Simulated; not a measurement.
The elements of this relaxed trial crystal are hidden behind letters.

```
lattice vectors (Å)
   0.0000    2.9092    2.9092
   2.9092    0.0000    2.9092
   2.9092    2.9092    0.0000
fractional positions
X 0.0000 0.0000 0.0000
Z 0.2500 0.2500 0.2500
Z 0.7500 0.7500 0.7500
```

Level of theory: DFT PBE, scalar-relativistic, plane waves, PAW. The final run on the 3-atom cell used 420 eV, a Γ-centred 14×14×14 mesh, 0.10 eV smearing and no spin polarisation.

- Space group: Fm-3m (No. 225)
- Conventional cell: a = 5.818 Å
- Volume per atom: 16.41 Å³
- Density: 5.20 g/cm³
- Energy over the elements: +0.28 eV/atom
- Gap on the 14×14×14 mesh of the 3-atom cell: 0 eV (a metal)

Energies are uncorrected and count from the elements' standard states at the same level.

**Question.** X is an s-block element of period 2 and Z is a p-block element of period 4. Which elements are they?

**Answer.** X = Be, Z = Ge, so the formula is BeGe2, here in the fluorite type. Density times volume gives a mean mass of 5.20 × 16.41/1.6605 = 51.4 u per atom, and this set has 51.4 u. Among the elements that the hints allow, noble gases aside, only these give it. Be is surrounded by 8 Ge at 2.52 Å; Ge has 4 Be at 2.52 Å and 6 Ge at 2.91 Å.

A later test with randomly moved atoms ended 1 meV/atom lower, in C2/m at a loose tolerance, which is no clear verdict on its stability.

Wall times with 3 atoms in the input, where recorded: PBE single point, 0.63 s; PBE cell relaxation (2 runs), 4.3 to 5.8 s each. They ran on one thread of Intel Xeon 6975P-C (Granite Rapids). The times give a sense of scale, and aren't a controlled comparison. The hosts were shared with other jobs. The program was a development build.
